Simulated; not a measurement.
An input:

```yaml
crystal:
  lattice:
    - [3.0972784556, 0.0, 0.0]
    - [-1.5486392278, 2.6823218251, 0.0]
    - [0.0, 0.0, 6.4200637829]
  atoms:
    - { symbol: Cd, position: [0.3333333333, 0.6666666667, 0.25] }
    - { symbol: Cd, position: [0.6666666667, 0.3333333333, 0.75] }
hamiltonian:
  xc: blyp
  pseudopotentials:
    kind: paw
    paw:
      Cd: "pseudopotentials/Cd.paw"
basis:
  ecutwfc: 420
  fft_grid_basis: typed
kpoints:
  mp_grid: { grid: [19, 19, 8], shift: [0, 0, 0] }
magnetization:
  spin_polarized: false
scf:
  occupations: { method: fermi_dirac, width: 0.1 }
output:
  stress: true
```

Terminal output

```
Engine: dft, x86_64-unknown-linux-gnu
Pseudopotentials: kind: paw
Pseudopotential: Cd, paw, valence charge 20, recommended cutoff 420 eV (normal) 
Functional definition: BLYP
  parameter beta = 0.0042
  parameter a = 0.04918
  parameter b = 0.132
  parameter c = 0.2533
  parameter d = 0.349
  exchange = b88_x(beta = beta)
  correlation = lyp_c(a = a, b = b, c = c, d = d)
Crystal: 2 atoms, lattice volume = 53.337 Å³
Basis set: ecut = 420 eV, 1017 PW (Γ), exchange–correlation on 48×48×90 points (8 copies of the dense FFT grid, shifted against one another)
Bands: 24, of which v1, the nominal top of the filled ones, is band 20 counted from 1 (19 counted from 0)
Symmetry: 24 space group operations
Space group: P63/mmc (ITA 194), of the structure as read, at distance tolerance 3.8e-5 Å
k-points: 200 of 2888
Non-local potential: Cd, projectors of the file, l = 0: 3, l = 1: 2, l = 2: 2, l = 3: 1
PAW form: soft (Blöchl's): semilocal exchange-correlation on the pseudo side does not see the compensation charge
PAW frozen core: Cd, regenerated for the run's functional, and the local potential with it (the file was generated under x = pbe(κ = 0.804, μ = 0.2195149727645171), c = pbe(β = 0.06672455060314922))
PAW one-centre angular grid: Cd, 590 points (default); XC on 64 Gauss nodes
Initial density: superposition of atomic densities (neutral atoms: chi_scale 0, normalization atom), corrected by the library's trained network
Initial wavefunctions: pseudopotential atomic-orbital guess
Functional: x = b88, c = lyp
SCF iter   1: F=—  HF=-16540.118820 eV  |F-HF|=—  |Δ(HF+E_count)|=         —  Δρ=4.40e-3  dr2=6.05e-3  ethr=1.77e-3  ⟨swp⟩=5.6  Hψ=18540  notcnv=0
SCF iter   2: F=—  HF=-16540.120516 eV  |F-HF|=—  |Δ(HF+E_count)|=   1.70e-3  Δρ=2.63e-3  dr2=2.90e-3  ethr=1.51e-5  ⟨swp⟩=2.4  Hψ=8489  notcnv=0
SCF iter   3: F=—  HF=-16540.121751 eV  |F-HF|=—  |Δ(HF+E_count)|=   1.24e-3  Δρ=8.97e-4  dr2=3.93e-4  ethr=7.26e-6  ⟨swp⟩=2.0  Hψ=5214  notcnv=0
SCF iter   4: F=—  HF=-16540.121919 eV  |F-HF|=—  |Δ(HF+E_count)|=   1.68e-4  Δρ=2.19e-4  dr2=1.85e-5  ethr=9.82e-7  ⟨swp⟩=2.9  Hψ=8419  notcnv=0
SCF iter   5: F=—  HF=-16540.121957 eV  |F-HF|=—  |Δ(HF+E_count)|=   3.76e-5  Δρ=5.72e-5  dr2=2.12e-6  ethr=4.63e-8  ⟨swp⟩=2.1  Hψ=6632  notcnv=0
SCF iter   6: F=-16540.121960 eV  HF=-16540.121960 eV  |F-HF|=5.72e-8  |Δ(HF+E_count)|=   2.86e-6  Δρ=8.94e-6  dr2=4.64e-8  ethr=2.50e-10  ⟨swp⟩=3.0  Hψ=18389  notcnv=0
SCF 1 converged in 6 iterations: F = -16540.121960 eV  dr2 = 4.64e-8
SCF converged after 6 iterations
Free energy (F): -16540.121960 eV
Harris-Foulkes:  -16540.121960 eV  (|F-HF|=5.72e-8)
Internal energy: -16540.097190 eV  (E = F + TS)
E sigma→0 (E₀):  -16540.109575 eV
Entropy (-TS):   -0.024769 eV (-12.385 meV/atom)
Fermi energy:    11.530603 eV
--- Per-component energies (eV) ---
  E_band       = -904.710459
  E_kinetic    = 1009.974849
  E_local      = -6630.866863  (includes V_loc(G=0)·N_el)
  E_nonlocal   = 58.116977
  E_hartree    = 3082.482315
  E_xc         = -349.587516
  E_vxc        = -436.920236  (∫ρ·V_xc dr)
  E_paw        = -8199.411897  (= ΣΔE_a)
  E_vpaw       = -1069.975460  (= ΣTr[D̂ρ^β])
  E_aug_tail   = 0.000026  (compensation charges beyond the density's cutoff)
  E_ewald      = -5510.966079
  E_core_change = 0.160998  (= ΣΔE_core)
  E_smearing   = -0.024769  (= −TS)
  E_closure    = -0.000000  (closes the sum)
  Σ components = -16540.121960   (vs F -16540.121960, Δ=0.00e0)
--- Stress (GPa, compression-positive) ---
       -0.098493      -0.000000       0.000000
       -0.000000      -0.098493       0.000000
        0.000000       0.000000       0.385946
  P = ⅓ Tr σ = 0.0630 GPa (0.630 kbar)
```

Time and hardware: a run of the BLYP equation of state behind this (2 atoms in its input) took 2.7 s of wall time on 4 threads (processor not recorded). The program was a development build.
